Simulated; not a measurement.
## MgZn3O4: balancing the decomposition

All numbers below come from DFT PBE, scalar-relativistic, plane waves, PAW. Settings: cutoff 420 eV, Γ-centred meshes spaced at most about 0.3 Å⁻¹ (2π included), Gaussian smearing. No spin polarisation.

Energies over the elements count from the elements' standard structures at the same level (O₂ as a molecule), with no fitted energy shifts.

Temperature and zero-point effects are left out.

A trial structure of MgZn3O4 (reached from: Mg and Zn ordered on rock salt sites; relaxed: space group Pm-3m (No. 221), a = 4.313 Å) has a formation energy of -1.630 eV/atom. At its composition the lowest mixture among the elements and 18 reference phases computed alike (known compounds that weren't computed, and may change it: Mg21Zn25, Mg4Zn7) consists of these:

```tsv
phase	source	ΔE_f (eV/atom)
MgO (Fm-3m)	Materials Project	-2.685
ZnO (P6_3mc)	Materials Project	-1.424
```

Task: Write the balanced decomposition and find its energy per atom, per formula unit and per mole of formula units.

Result: Balancing Mg, Zn and O gives MgZn3O4 → MgO + 3 ZnO. The left side holds 8 atoms, and the products take 2/8 (MgO) and 6/8 (ZnO) of them. The mixture therefore lies at 2/8 × (-2.685) + 6/8 × (-1.424) = -1.739 eV/atom. The reaction energy is -1.739 − (-1.630) = -0.109 eV/atom. Times 8 atoms that is -0.872 eV per MgZn3O4, and times 96.485 it is -84 kJ per mole of MgZn3O4. Decomposition is downhill, so the trial structure is unstable against this mixture.
